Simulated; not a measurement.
Method: DFT PBE, scalar-relativistic, plane waves, PAW. Cutoff 420 eV, Γ-centred meshes of about 0.25 Å⁻¹ or finer for metals and 0.3 Å⁻¹ for insulators (2π included), Gaussian smearing. No spin polarisation.

A search over trial structures of Zn5O2 gave this relaxed cell.

```
Zn O
1.0
     3.13945    0.00000    0.00000
    -1.56973    2.71884    0.00000
     0.00000    0.00000   11.59162
Zn O
5 2
Direct
  0.33333 0.66667 0.48449
  0.00000 0.00000 0.24108
  0.66667 0.33333 0.00340
  0.66667 0.33333 0.66915
  0.33333 0.66667 0.84109
  0.00000 0.00000 0.40921
  0.66667 0.33333 0.17159
```

Question: Is this structure dynamically stable?

Answer: As far as tested, yes. The phonons at Γ show no imaginary mode. (Phonon run: 12×12×4 k mesh, Gaussian smearing of 0.10 eV.) After random moves of the atoms it relaxes back. Other q points weren't tested. The optical modes at Γ run from 48 to 567 cm⁻¹. Zn on its first site has 3 O at 2.01 Å and 3 Zn at 2.80 Å; Zn on its second site is surrounded by 4 O at 1.95–1.98 Å; around Zn on its third site lie 1 O at 1.95 Å and 3 Zn at 2.61 Å; O on its first site is surrounded by 4 Zn at 1.95–2.01 Å; 3 more sites not described.

Phonons of metals hang on the k mesh and the smearing.

Wall time of the runs, where recorded: PBE cell relaxation (7 atoms), 3.8 min on one thread; PBE phonon run, 7.7 min on 3 threads. They ran on Intel Xeon Platinum 8259CL (Skylake/Cascade Lake). The times give a sense of scale, and aren't a controlled comparison. The hosts were shared, and the program was a development build.
